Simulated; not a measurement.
# NaAcO₂ (NaFeO2-type structure), explained

Method: PBE, scalar-relativistic; no spin polarisation; PAW, 600 eV, 8×8×8 k-mesh, Gaussian smearing of 0.05 eV; PAW files: the program's generated set soft_2.

The cell came from substitution into a structure type; whether the compound takes it is for experiment to say.

The relaxed structure (symmetry read at 0.01 Å). The structure is trigonal, space group R-3m (No. 166). Conventional cell: a = 3.820 Å, b = 3.820 Å, c = 17.086 Å, α = 90.00°, β = 90.00°, γ = 120.00°. Around Na (site symmetry -3m) lie 6 O at 2.72 Å. Around Ac (site symmetry -3m) lie 6 O at 2.54 Å. Around O (site symmetry 3m) lie 3 Ac at 2.54 Å and 3 Na at 2.72 Å. (Neighbours are counted to 15 % beyond the shortest distance.)

Results at this level of theory:

| Property | Result |
| --- | --- |
| Volume | 17.99 Å³/atom |
| Band gap | 2.84 eV |
| Smallest direct gap | 3.45 eV |
| Bader charges | Na 0.85; Ac 2.07; O -1.46 e |
| f electrons (orthogonalised atomic orbitals) | Ac 0.64 |
| Formation energy from the elements (0 K, uncorrected) | -2.50 eV/atom |
| Bulk modulus (Birch–Murnaghan) | 49 GPa |
| Pressure derivative B0′ | 3.7 |
| Shear modulus (Hill) | 24 GPa |
| Young's modulus | 64 GPa |
| Poisson's ratio | 0.31 |
| Elastically stable | yes |

Formal charges Na⁺, Ac³⁺, O²⁻ balance and leave closed shells on every ion, so a band insulator is expected, and the gap is 2.84 eV.

Task: What kind of gap is it?

Result: It is indirect: 2.84 eV, against 3.45 eV for the smallest direct gap. Within 0.6 eV of the edges the projected states are 86 % O 2p at the top of the valence band and 36 % Ac 7s at the bottom of the conduction band. The conduction edge mixes several shells, so no single label fits the gap.

Task: What fixes the bond lengths?

Result: Shannon's ionic radii give a check on the bond lengths: Na⁺ with 6 neighbours 1.02 Å + O²⁻ 1.40 Å = 2.42 Å against a computed mean of 2.72 Å; Ac³⁺ with 6 neighbours 1.12 Å + O²⁻ 1.40 Å = 2.52 Å against a computed mean of 2.54 Å. The largest miss is 12 %; bonds longer than the sum point to crowding of the anions, a structure that doesn't suit these ions, or a functional that overestimates volumes.

Bader charges against formal ones: Na +0.85 (+1), Ac +2.07 (+3), O −1.46 (−2). The cations give up 73 % of the formal charge; Bader charges stay under formal ones because the anions' density reaches into the cations' basins.

Task: How stiff is it, in energy terms?

Result: B0·V0 = 49.1 GPa × 18.03 Å³ = 5.53 eV/atom sets the scale: near the minimum ΔE ≈ ½ B0 V0 x², with x = V/V0 − 1, and a pressure of 0.5 GPa squeezes the volume by about 1 %. At the ends of the curve: x = −5.7 % predicts 9.0 meV/atom and the run gives 9.9; x = +9.8 % predicts 26.3 meV/atom and the run gives 22.7. Compression costs more and expansion less than the parabola says, since the crystal stiffens as it shrinks; B0′ measures that.

Kohn–Sham gaps of semilocal functionals lie under measured ones, often by a third or more. No spin–orbit coupling, a notable omission for heavy elements.

Wall times with 4 atoms in the input, where recorded: PBE fixed-volume relaxation (7 runs), 16 to 21 s each; PBE single point, 19 s; PBE elastic-constant run, 2.5 min. They ran on 2 threads (processor not recorded). The times give a sense of scale, and aren't a controlled comparison. The program was a development build.
